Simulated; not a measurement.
# La3InN (antiperovskite): a single-point run

Aim: a sound single-point run of La3InN (antiperovskite). The structure is shown as the input types it.

Program: an electronic-structure code. Level of theory: DFT PBE, scalar-relativistic, plane waves, PAW. These are calculated values, not measurements.

2 further runs of the same task are left out: 2 that didn't finish.

### Step 1. The structure to begin with

The structure is cubic, space group Pm-3m (No. 221). The conventional cell has a = 5.142 Å, b = 5.142 Å, c = 5.142 Å, α = 90.00°, β = 90.00°, γ = 90.00°. Around La (site symmetry 4/mmm) lie 2 N at 2.57 Å. In (site symmetry m-3m) is surrounded by 12 La at 3.64 Å. N (site symmetry m-3m) has 6 La at 2.57 Å as nearest neighbours.

Structure file:

```cif
data_structure
_symmetry_space_group_name_H-M 'P 1'
_symmetry_Int_Tables_number 1
_cell_length_a 5.1420
_cell_length_b 5.1420
_cell_length_c 5.1420
_cell_angle_alpha 90.000
_cell_angle_beta 90.000
_cell_angle_gamma 90.000
_cell_volume 135.95
loop_
_atom_site_label
_atom_site_type_symbol
_atom_site_fract_x
_atom_site_fract_y
_atom_site_fract_z
_atom_site_occupancy
La1 La 0.00000 0.50000 0.50000 1
La2 La 0.50000 0.00000 0.50000 1
La3 La 0.50000 0.50000 0.00000 1
In1 In 0.00000 0.00000 0.00000 1
N1 N 0.50000 0.50000 0.50000 1
```

### Step 2. The run

File input.yaml:

```yaml
crystal:
  lattice:
    - [5.141968933, 0.0, 0.0]
    - [0.0, 5.141968933, 0.0]
    - [0.0, 0.0, 5.141968933]
  atoms:
    - { symbol: La, position: [0.0, 0.5, 0.5] }
    - { symbol: La, position: [0.5, 0.0, 0.5] }
    - { symbol: La, position: [0.5, 0.5, 0.0] }
    - { symbol: In, position: [0.0, 0.0, 0.0] }
    - { symbol: "N", position: [0.5, 0.5, 0.5] }
basis:
  ecutwfc: 420
  ecutrho_ratio: 4
kpoints:
  mp_grid: { grid: [6, 6, 6] }
hamiltonian:
  xc: pbe
scf:
  occupations: { method: gaussian, width: 0.05 }
  max_iter: 2
output:
  forces: true
  stress: true
```

Started as:

```sh
dft run input.yaml --threads 4 --pin off --max-ram 8192MiB --backend cpu --events-out ev --progress --plain --runs-dir out
```

**Question.** How will this run end, and is anything wrong with its input?

After 2 cycles the loop was ended unconverged. The density residual dr2 fell from 0.019 to 0.0035 eV (threshold 1.4e-7) and was still falling. Nothing that it prints is a result.

The suspect setting: scf.max_iter is 2. The limit on iterations ended the loop before it was done.

Remedy: delete scf.max_iter (the default then holds).

Time and hardware: of two timed runs behind this (inputs of 5 atoms; 1 unconverged or failed), the shorter lasted 1.1 s of wall time and the longer 1.9 s, on 4 threads of Intel Xeon Platinum 8259CL (Skylake/Cascade Lake). The hosts were shared with other jobs. The program was a development build.
